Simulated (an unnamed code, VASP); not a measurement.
# Cross-check of Al24SiH2Cl2O36 (dichlorosilane on alpha-Al2O3(0001)) between VASP and the unnamed code

Aim: how closely do two programs agree when they are given the same cell, functional and k mesh? The cell is taken from a series of runs on this material, whose earlier steps may have relaxed, scaled, displaced or heated it; both programs get it as it stands.

Program: the unnamed code. Level of theory: plane waves, with VASP 6.6.1 beside it; PBE with D3(BJ). Results are calculated unless marked as measured.

**1. The structure**

The cell holds 65 atoms: 24 Al, 36 O, 1 Si, 2 Cl and 2 H. Cell: a = 9.580 Å, b = 9.580 Å, c = 22.046 Å, α = 90.0°, β = 90.0°, γ = 120.0°. It derives from Al2O3 (alpha-Al2O3(0001)). As first built, before any earlier steps moved the atoms or strained the cell (in the runner's words): corundum (0001), 2 x 2 cells, Al-terminated on both faces (lattice constants typed as starting values near PBE's), lower atoms held; one whole molecule of dichlorosilane lowered over a top site, eased by MACE. Vacuum lies along c.

**2. VASP: single point, PBE with D3(BJ)**

A single point takes one fixed geometry, so differences don't come from the geometry; what else differs is listed under the comparison.

Lines of VASP's logs that name or quote its potential files are left out.

Input file INCAR:

```
SYSTEM = Al24SiH2Cl2O36
PREC = Accurate
ENCUT = 520
EDIFF = 1E-06
NELM = 120
ISMEAR = -1
SIGMA = 0.025
LREAL = Auto
ALGO = Normal
GGA = PE
IVDW = 12
NBANDS = 200
LORBIT = 11
LWAVE = .FALSE.
LCHARG = .FALSE.
ISIF = 2
LASPH = .TRUE.
GGA_COMPAT = .FALSE.
EFERMI = MIDGAP
KPAR = 4
```

Input file POSCAR:

```
Al24SiH2Cl2O36
1.0
    9.5800000000      0.0000000000      0.0000000000
   -4.7900000000      8.2965200000      0.0000000000
    0.0000000000      0.0000000000     22.0464500000
Al O Si Cl H
24 36 1 2 2
Direct
    0.0000000000      0.0000000000      0.1331700000
    0.3367100000      0.1705700000      0.2317200000
    0.9984700000      0.9991600000      0.2591400000
    0.3333300000      0.1666700000      0.0855900000
    0.1666700000      0.3333300000      0.1234600000
    0.1705000000      0.3368300000      0.2415500000
    0.0000000000      0.5000000000      0.1331700000
    0.3345600000      0.6632500000      0.2318000000
    0.9985200000      0.4998600000      0.2649300000
    0.3333300000      0.6666700000      0.0855900000
    0.1666700000      0.8333300000      0.1234600000
    0.1670600000      0.8338800000      0.2433100000
    0.5000000000      0.0000000000      0.1331700000
    0.8330500000      0.1670100000      0.2331700000
    0.5006100000      0.0000800000      0.2689200000
    0.8333300000      0.1666700000      0.0855900000
    0.6666700000      0.3333300000      0.1234600000
    0.6632200000      0.3343100000      0.2418800000
    0.5000000000      0.5000000000      0.1331700000
    0.8276500000      0.6650800000      0.2322200000
    0.5012800000      0.5005200000      0.3016700000
    0.8333300000      0.6666700000      0.0855900000
    0.6666700000      0.8333300000      0.1234600000
    0.6639100000      0.8274600000      0.2423600000
    0.1539600000      0.9911600000      0.0838200000
    0.0088400000      0.1628000000      0.0838200000
    0.3372000000      0.3460400000      0.0838200000
    0.4948200000      0.1739800000      0.2804400000
    0.3280900000      0.3251200000      0.2813200000
    0.1776500000      0.0071100000      0.2781800000
    0.0054500000      0.3364400000      0.1827300000
    0.1646300000      0.1720200000      0.1831400000
    0.3222400000      0.4907500000      0.1806500000
    0.1539600000      0.4911600000      0.0838200000
    0.0088400000      0.6628000000      0.0838200000
    0.3372000000      0.8460400000      0.0838200000
    0.4948200000      0.6695900000      0.2806900000
    0.3269700000      0.8204400000      0.2792500000
    0.1769600000      0.5044100000      0.2795800000
    0.0076200000      0.8393100000      0.1831900000
    0.1624800000      0.6711500000      0.1827300000
    0.3283400000      0.9916800000      0.1824200000
    0.6539600000      0.9911600000      0.0838200000
    0.5088400000      0.1628000000      0.0838200000
    0.8372000000      0.3460400000      0.0838200000
    0.9984700000      0.1741800000      0.2785100000
    0.8241300000      0.3222700000      0.2791700000
    0.6778800000      0.0017400000      0.2793200000
    0.5073700000      0.3305100000      0.1807200000
    0.6641700000      0.1698000000      0.1826900000
    0.8274000000      0.4929300000      0.1829500000
    0.6539600000      0.4911600000      0.0838200000
    0.5088400000      0.6628000000      0.0838200000
    0.8372000000      0.8460400000      0.0838200000
    0.9934300000      0.6731200000      0.2786700000
    0.8267000000      0.8224900000      0.2793000000
    0.6747600000      0.5039900000      0.2802900000
    0.5078600000      0.8336600000      0.1827300000
    0.6687900000      0.6768000000      0.1802700000
    0.8331000000      0.9951100000      0.1834300000
    0.2297300000      0.2723900000      0.4062400000
    0.1755900000      0.2378700000      0.4970800000
    0.4798300000      0.4669900000      0.4068600000
    0.2280100000      0.1295800000      0.3805700000
    0.1418100000      0.3448500000      0.3780500000
```

Input file KPOINTS:

```
Automatic mesh
0
Gamma
2 2 1
0 0 0
```

Potentials, in the order of the species: Al, O, Si, Cl and H (PBE family, release 64).

Run with:

```
mpirun -np 8 vasp_std
```

Numbers of over 12 decimals in the logs are rounded to 6 here.

The program printed:

```text
[banner, memory and clock lines left out]
running    8 mpi-ranks, on    1 nodes
[...]
|                                                                             |
|           W    W    AA    RRRRR   N    N  II  N    N   GGGG   !!!           |
|           W    W   A  A   R    R  NN   N  II  NN   N  G    G  !!!           |
|           W    W  A    A  R    R  N N  N  II  N N  N  G       !!!           |
|           W WW W  AAAAAA  RRRRR   N  N N  II  N  N N  G  GGG   !            |
|           WW  WW  A    A  R   R   N   NN  II  N   NN  G    G                |
|           W    W  A    A  R    R  N    N  II  N    N   GGGG   !!!           |
|                                                                             |
|     For optimal performance we recommend to set                             |
|       NCORE = 2 up to number-of-cores-per-socket                            |
|     NCORE specifies how many cores store one orbital (NPAR=cpu/NCORE).      |
|     This setting can greatly improve the performance of VASP for DFT.       |
|     The default, NCORE=1 might be grossly inefficient on modern             |
|     multi-core architectures or massively parallel machines. Do your        |
|     Unfortunately you need to use the default for GW and RPA                |
|     calculations (for HF NCORE is supported but not extensively tested      |
|     yet).                                                                   |
|                                                                             |

 LDA part: xc-table for (Slater+PW92), standard interpolation
 POSCAR, INCAR and KPOINTS ok, starting setup
[...]
entering main loop
       N       E                     dE             d eps       ncg     rms          rms(c)
DAV:   1     0.294476928065E+04    0.29448E+04   -0.13465E+05  1672   0.127E+03
DAV:   2    -0.360318874500E+02   -0.29808E+04   -0.28890E+04  2192   0.324E+02
DAV:   3    -0.501259002870E+03   -0.46523E+03   -0.46291E+03  1920   0.133E+02
DAV:   4    -0.513986291643E+03   -0.12727E+02   -0.12687E+02  1920   0.258E+01
[...]
DAV:  30    -0.453301874081E+03   -0.23882E-05   -0.13975E-07  1240   0.110E-03    0.109E-03
DAV:  31    -0.453301876711E+03   -0.26304E-05   -0.15642E-07  1104   0.862E-04    0.453E-04
DAV:  32    -0.453301877266E+03   -0.55512E-06   -0.25054E-08  1256   0.536E-04
   1 F= -.46396457E+03 E0= -.46396457E+03  d E =0.000000E+00
```

From OUTCAR (step 2):

```text
 Edisp (eV)  -10.66269

  Total      52.13328    52.59943    -1.28304     0.25968    -0.04435     0.10082
  in kB      47.66784    48.09407    -1.17314     0.23744    -0.04055     0.09218
  external pressure =       31.53 kB  Pullay stress =        0.00 kB

 POSITION                                       TOTAL-FORCE (eV/Angst)
 -----------------------------------------------------------------------------------
      0.00000      0.00000      2.93593        -0.027148     -0.058635     -0.964210
      2.40865      1.41514      5.10860        -0.022132      0.029039      0.026700
      4.77937      8.28955      5.71312        -0.004227      0.009282      0.037193
      2.39495      1.38278      1.88696         0.203227      0.145596     -0.109087
      0.00005      2.76548      2.72185        -0.016178      0.348269     -0.022994
      0.01997      2.79452      5.32532         0.040418     -0.019139      0.039734
     -2.39500      4.14826      2.93593         0.067233     -0.015320     -0.520021
      0.02812      5.50267      5.11037         0.015932      0.002659      0.018301
      7.17149      4.14710      5.84077         0.005678     -0.011438      0.040193
     -0.00005      5.53104      1.88696         0.102614     -0.180967     -0.110661
     -2.39495      6.91374      2.72185         0.089040      0.072001      0.223593
     -2.39385      6.91830      5.36412        -0.000862     -0.005536      0.001113
      4.79000      0.00000      2.93593        -0.063631      0.059032     -0.275513
      7.18064      1.38560      5.14057         0.001732     -0.007084      0.013926
[...]
-----------------------------------------------------------------------------------
    total drift:                                0.004420      0.011659      0.049396

  FREE ENERGIE OF THE ION-ELECTRON SYSTEM (eV)
  ---------------------------------------------------
  free  energy   TOTEN  =      -463.9645702559 eV

  energy  without entropy=     -463.9645702559  energy(sigma->0) =     -463.96457026

[... 1 further part left out ...]
```

(Part 1 of 2 ends here.)

[Lines on the potential files, build, host, timing and source positions are cut from VASP's logs without a mark.]

[Logs are printed without paths, hosts, clocks, repeated set-up lines and the standing remarks that a program may print on its own settings, such as how far it seeks lower states.]

[Hosts, paths, dates, database ids (printed as entryN), source tags and the programs' standing remarks are cut or masked in the printed files.]

[VASP runs that did not converge can be left out without a line of their own.]
